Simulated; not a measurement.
## BeH₂: relaxed-ion elastic tensor

Computed with DFT PBE, scalar-relativistic, plane waves, PAW. Settings: 420 eV plane-wave cutoff, Γ-centred 8×8×8 mesh, fixed occupations. No spin polarisation.

Equilibrium structure at this level:
```xyz
6
Lattice="-2.0201 2.0201 3.0359 2.0201 -2.0201 3.0359 2.0201 2.0201 -3.0359" Properties=species:S:1:pos:R:3 pbc="T T T"
Be    0.0000    2.0201    1.5179
Be    0.0000    0.0000    0.0000
H     1.0100    0.6707   -0.7590
H     1.3494   -1.0100    3.7949
H     0.6707    3.0301    0.7590
H     1.0100    1.3494    2.2769
```

The cell was found from a structure generator's guess, not taken from experiment.

Question: Give the relaxed-ion elastic constants (GPa, Voigt order xx yy zz yz xz xy, on the Cartesian axes of the cell above).

Answer:
```
55.4 -9.5  7.2  0.0  0.0  0.0
-9.5 55.4  7.2  0.0  0.0  0.0
 7.2  7.2 48.9  0.0  0.0  0.0
 0.0  0.0  0.0 16.5  0.0  0.0
 0.0  0.0  0.0  0.0 16.5  0.0
 0.0  0.0  0.0  0.0  0.0 23.6
```

Question: Is the crystal stable against homogeneous strain?

Answer: Yes: the least eigenvalue of the tensor is 16.5 GPa.

Question: And the moduli of a polycrystal (Hill averages)?

Answer: B = 19 GPa, G = 21 GPa, E = 46 GPa, ν = 0.09.

The PBE elastic-constant run behind this (6 atoms in its input) took 58 s on 4 threads of Intel Xeon Platinum 8259CL (Skylake/Cascade Lake), with a peak memory of 0.48 GiB. The command was `dft run input.yaml --threads 4 --pin off --max-ram 8192MiB --backend cpu --events-out ev --progress --plain --runs-dir out`. The host was shared, and the program was a development build.
